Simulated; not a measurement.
# Two states of LiMnO$_{2}$

```
CELL_PARAMETERS angstrom
4.38440 0.00000 0.00000
0.00000 2.62145 0.00000
0.00000 0.00000 5.79991
ATOMIC_POSITIONS crystal
O 0.25000 0.75000 0.87500
O 0.75000 0.25000 0.12500
Li 0.25000 0.25000 0.12500
Li 0.75000 0.75000 0.87500
Mn 0.25000 0.25000 0.62500
Mn 0.75000 0.75000 0.37500
O 0.25000 0.75000 0.37500
O 0.75000 0.25000 0.62500
```

Level: r2SCAN, with U = 6.61 eV and J = 0.94 eV on Mn d (all-electron-ortho-atomic projectors); 500 eV; 4×7×3 Γ-centred mesh; gaussian occupations (width 0.0285 eV); the program, fixed geometry.

State A: Mn5 up, Mn6 up (collinear spin). State B: Mn5 up, Mn6 down (collinear spin).

Q: Compare the two self-consistent states.

A: State B is lower by 4.0 meV an atom at zero smearing.

| state | free energy (meV/atom) | largest moment in a small sphere (μB) | net moment (μB/cell) | gap on mesh (eV) | pressure (GPa) | largest force (eV/Å) |
| --- | --- | --- | --- | --- | --- | --- |
| A | 4.0 | 3.49 | 8.00 | 1.26 | 16.9 | 2.55 |
| B | 0.0 | 3.49 | 0.00 | 1.38 | 16.6 | 2.37 |

Origin: a known structure type with other elements, at an estimated volume, so it need not be a known compound. Caveats: atoms or cell far from equilibrium; the mesh misses a band edge that the path finds; an odd or shifted mesh can miss the band edges, so this level's true gap may be smaller.

Of two timed runs behind this (inputs of 8 atoms), the shorter took 76 s of wall time and the longer 2.3 min, on one thread (processor not recorded). The program was a development build.
